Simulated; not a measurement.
YOF in the PbFCl-type structure at its r2SCAN geometry, run in a plane-wave code at 4 levels of theory. (Calculated; spin-unpolarised; the phase may be known or hypothetical.)

The r2SCAN input:
```yaml
crystal:
  lattice:
    - [3.8659754526, 0.0, 0.0]
    - [0.0, 3.8659754526, 0.0]
    - [0.0, 0.0, 5.4952158659]
  atoms:
    - { symbol: O, position: [0.5, 0.5, 0.0] }
    - { symbol: O, position: [0.0, 0.0, 0.0] }
    - { symbol: "Y", position: [0.5, 0.0, 0.8029226463] }
    - { symbol: "Y", position: [0.0, 0.5, 0.1970773537] }
    - { symbol: F, position: [0.5, 0.0, 0.4011748608] }
    - { symbol: F, position: [0.0, 0.5, 0.5988251392] }
kpoints:
  mp_grid: { grid: [6, 6, 6] }
  band_path:
    path:
      - [0.0, 0.0, 0.0]
      - [0.0, 0.5, 0.0]
      - [0.5, 0.5, 0.0]
      - [0.0, 0.0, 0.5]
      - [0.0, 0.5, 0.5]
      - [0.5, 0.5, 0.5]
      - [0.244792, 0.244792, -0.5]
    npoints: 1
hamiltonian:
  xc: r2scan
scf:
  occupations: { method: fixed }
  n_extra_bands: 5
output:
  forces: true
  stress: true
  eigenvalues: true
```

Main results, then, where recorded, the levels near the gap in eV from the Fermi energy (columns number the bands from 0), one row a point of the path (Γ, X, M, Z, R, A, A–Z (0.51)):
```
Crystal: 6 atoms, lattice volume = 82.130 Å³
Symmetry: 16 space group operations
Space group: P4/nmm (ITA 129)
```
```
Basis set: ecut = 500 eV, 2081 PW (Γ)
Bands: 29, of which v1, the nominal top of the filled ones, is band 24 counted from 1 (23 counted from 0)
k-points: 40 of 216
Free energy (F): -10489.744498 eV
Fermi energy:    7.247632 eV
--- Forces (eV/Å), atoms counted from 1 ---
  atom   1  O       0.00000      0.00000      0.00000
  atom   2  O       0.00000      0.00000      0.00000
  atom   3  Y       0.00000      0.00000    -0.00025
  atom   4  Y       0.00000      0.00000      0.00025
  atom   5  F       0.00000      0.00000      0.00007
  atom   6  F       0.00000      0.00000    -0.00007
--- Stress (GPa, compression-positive) ---
       -0.000311       0.000000       0.000000
        0.000000      -0.000311       0.000000
        0.000000       0.000000       0.001863
  P = ⅓ Tr σ = 0.0004 GPa (0.004 kbar)
```
```tsv
band_21	band_22	band_23	band_24	band_25	band_26
-1.902	-0.214	-0.214	5.492	6.430	6.712
-1.682	-0.864	-0.864	6.381	6.381	7.864
-0.511	-0.416	-0.416	6.774	6.774	7.091
-1.706	-0.090	-0.090	6.592	6.930	7.650
-1.356	-0.851	-0.851	6.690	6.690	7.746
-0.563	-0.510	-0.510	7.117	7.117	7.293
-1.109	-1.077	0.035	6.603	7.215	7.545
```

The r2SCAN gap is indirect, 5.46 eV (A–Z (0.51 of the way from A) to Γ), below the direct gap of 5.71 eV at Γ.

**Question.** Another run on the same cell gave
```
Basis set: ecut = 420 eV, 1627 PW (Γ)
Bands: 29, of which v1, the nominal top of the filled ones, is band 24 counted from 1 (23 counted from 0)
k-points: 18 of 64
hybrid outer 1: dexx = +5.106e-2 eV, tail = 9.83e-5 eV
hybrid outer 2: dexx = +4.537e-6 eV, tail = 5.91e-8 eV, Δε = 3.69e-3 eV, ΔF = 1.14e-3 eV/Å
Free energy (F): -10466.556741 eV
Fermi energy:    5.867455 eV
--- Forces (eV/Å), atoms counted from 1 ---
  atom   1  O       0.00000      0.00000      0.00000
  atom   2  O       0.00000      0.00000      0.00000
  atom   3  Y       0.00000      0.00000      0.22006
  atom   4  Y       0.00000      0.00000    -0.22006
  atom   5  F       0.00000      0.00000      0.16840
  atom   6  F       0.00000      0.00000    -0.16840
--- Stress (GPa, compression-positive) ---
       -0.543279       0.000000       0.000000
        0.000000      -0.543279       0.000000
        0.000000       0.000000      -1.226601
  P = ⅓ Tr σ = -0.7711 GPa (-7.711 kbar)
```
```tsv
band_21	band_22	band_23	band_24	band_25	band_26
-2.132	-0.259	-0.259	7.599	8.773	9.012
-1.852	-1.001	-1.001	8.675	8.675	10.355
-0.571	-0.512	-0.512	9.130	9.130	9.467
-1.945	-0.138	-0.138	8.950	9.122	9.957
-1.534	-0.993	-0.993	9.027	9.027	10.224
-0.658	-0.570	-0.570	9.472	9.472	9.678
-1.281	-1.249	0.000	8.910	9.599	9.952
```
Which level of theory and mesh gave it?

**Answer.** It is DDH-PBE0, judged by the exchange loop and the size of the gap (a near hybrid could fit too), on 4×4×4; the blocks that differ from the first input, but for the band path:
```yaml
crystal:
  host: atoms
kpoints:
  mp_grid: { grid: [4, 4, 4] }
hamiltonian:
  xc:
    exchange: pbe
    correlation: pbe
    exx: { coeff: inverse_dielectric }
```
The DDH-PBE0 gap is indirect, 7.60 eV (A–Z (0.50 of the way from A) to Γ), below the direct gap of 7.86 eV at Γ. The mean pressure at these positions is -0.8 GPa, compression counted positive. The stress of a hybrid is loosely converged here.

**Question.** Another run on the same cell gave
```
Basis set: ecut = 420 eV, 1627 PW (Γ)
Bands: 29, of which v1, the nominal top of the filled ones, is band 24 counted from 1 (23 counted from 0)
k-points: 18 of 64
hybrid outer 1: dexx = +3.134e-2 eV, tail = 5.67e-5 eV
hybrid outer 2: dexx = +2.210e-6 eV, tail = 2.29e-8 eV, Δε = 4.24e-3 eV, ΔF = 6.58e-3 eV/Å
Free energy (F): -10465.679611 eV
Fermi energy:    6.146891 eV
--- Forces (eV/Å), atoms counted from 1 ---
  atom   1  O       0.00000      0.00000      0.00000
  atom   2  O       0.00000      0.00000      0.00000
  atom   3  Y       0.00000      0.00000      0.18488
  atom   4  Y       0.00000      0.00000    -0.18488
  atom   5  F       0.00000      0.00000      0.15101
  atom   6  F       0.00000      0.00000    -0.15101
--- Stress (GPa, compression-positive) ---
       -0.041594       0.000000       0.000000
        0.000000      -0.041594       0.000000
        0.000000       0.000000      -0.683406
  P = ⅓ Tr σ = -0.2555 GPa (-2.555 kbar)
```
```tsv
band_21	band_22	band_23	band_24	band_25	band_26
-2.095	-0.258	-0.258	7.175	8.299	8.568
-1.833	-0.984	-0.984	8.226	8.226	9.860
-0.568	-0.499	-0.499	8.658	8.658	9.003
-1.907	-0.135	-0.135	8.472	8.691	9.487
-1.506	-0.974	-0.974	8.570	8.570	9.731
-0.646	-0.567	-0.567	8.999	8.999	9.203
-1.254	-1.225	0.000	8.456	9.122	9.471
```
Which level of theory and mesh gave it?

**Answer.** It is PBE0, judged by the exchange loop and the size of the gap (a near hybrid could fit too), on 4×4×4; the blocks that differ from the first input, but for the band path:
```yaml
kpoints:
  mp_grid: { grid: [4, 4, 4] }
hamiltonian:
  xc: pbe0
```
PBE0 gives an indirect gap of 7.17 eV, from A–Z (0.51 of the way from A) to Γ; the least direct gap is 7.43 eV at Γ. The mean pressure at these positions is -0.3 GPa, compression counted positive. (The program warns that its thresholds are loose for a hybrid's stress.)

**Question.** Another run on the same cell gave
```
Basis set: ecut = 420 eV, 1627 PW (Γ)
Bands: 29, of which v1, the nominal top of the filled ones, is band 24 counted from 1 (23 counted from 0)
k-points: 18 of 64
hybrid outer 1: dexx = +1.475e0 eV, tail = 6.66e-3 eV
hybrid outer 2: dexx = +4.387e-4 eV, tail = 4.04e-5 eV, Δε = 3.75e-2 eV, ΔF = 3.41e-2 eV/Å
hybrid outer 3: dexx = +5.838e-6 eV, tail = 4.78e-7 eV, Δε = 3.46e-3 eV, ΔF = 6.86e-3 eV/Å
hybrid outer 4: dexx = +4.142e-8 eV, tail = 2.18e-8 eV, Δε = 2.70e-4 eV, ΔF = 9.32e-5 eV/Å
Free energy (F): -10342.349331 eV
Fermi energy:    2.751349 eV
--- Forces (eV/Å), atoms counted from 1 ---
  atom   1  O       0.00000      0.00000      0.00000
  atom   2  O       0.00000      0.00000      0.00000
  atom   3  Y       0.00000      0.00000      0.18223
  atom   4  Y       0.00000      0.00000    -0.18223
  atom   5  F       0.00000      0.00000      0.12180
  atom   6  F       0.00000      0.00000    -0.12180
--- Stress (GPa, compression-positive) ---
        4.894989       0.000000       0.000000
        0.000000       4.894989       0.000000
        0.000000       0.000000       4.425262
  P = ⅓ Tr σ = 4.7384 GPa (47.384 kbar)
```
```tsv
band_21	band_22	band_23	band_24	band_25	band_26
-2.356	-0.273	-0.273	14.423	16.086	16.535
-2.031	-1.176	-1.176	15.855	15.855	18.262
-0.631	-0.607	-0.607	16.784	16.784	16.892
-2.351	-0.177	-0.177	15.931	16.771	17.502
-1.844	-1.188	-1.188	16.295	16.295	18.166
-0.750	-0.606	-0.606	17.080	17.080	17.320
-1.545	-1.536	0.000	16.121	17.250	17.726
```
Which level of theory and mesh gave it?

**Answer.** It is Hartree-Fock, judged by the exchange loop and the size of the gap (a near hybrid could fit too), on 4×4×4; the blocks that differ from the first input, but for the band path:
```yaml
kpoints:
  mp_grid: { grid: [4, 4, 4] }
hamiltonian:
  xc: hf
```
Hartree-Fock gives an indirect gap of 14.42 eV, from A–Z (0.50 of the way from A) to Γ; the least direct gap is 14.70 eV at Γ. With the atoms held, the mean pressure is +4.7 GPa (compression positive). (The program warns that its thresholds are loose for a hybrid's stress.)

Small level splittings and stresses of the hybrids carry the error of their coarser meshes.

Totals of different functionals can't be compared.

The meshes of the hybrids are coarse, so their gaps aren't converged to the digits shown.

Run times: 8 timed runs behind this (inputs of 6 atoms) needed 3.6 s to 2.9 min of wall time each (median 46 s), on 2 threads of AMD EPYC 7R13 (Zen 3), plus one NVIDIA H100 GPU for 4 of the runs. Among them: PBE band structure, 3.6 s on 2 threads; r2SCAN single point, 5.4 s on 2 threads; PBE relaxation, 18 s on 2 threads; r2SCAN relaxation, 32 s on 2 threads; PBE0 single point, 98 s on one NVIDIA H100 GPU, with 2 threads. This isn't a like-for-like benchmark. The machines were shared, and the program was a development build.
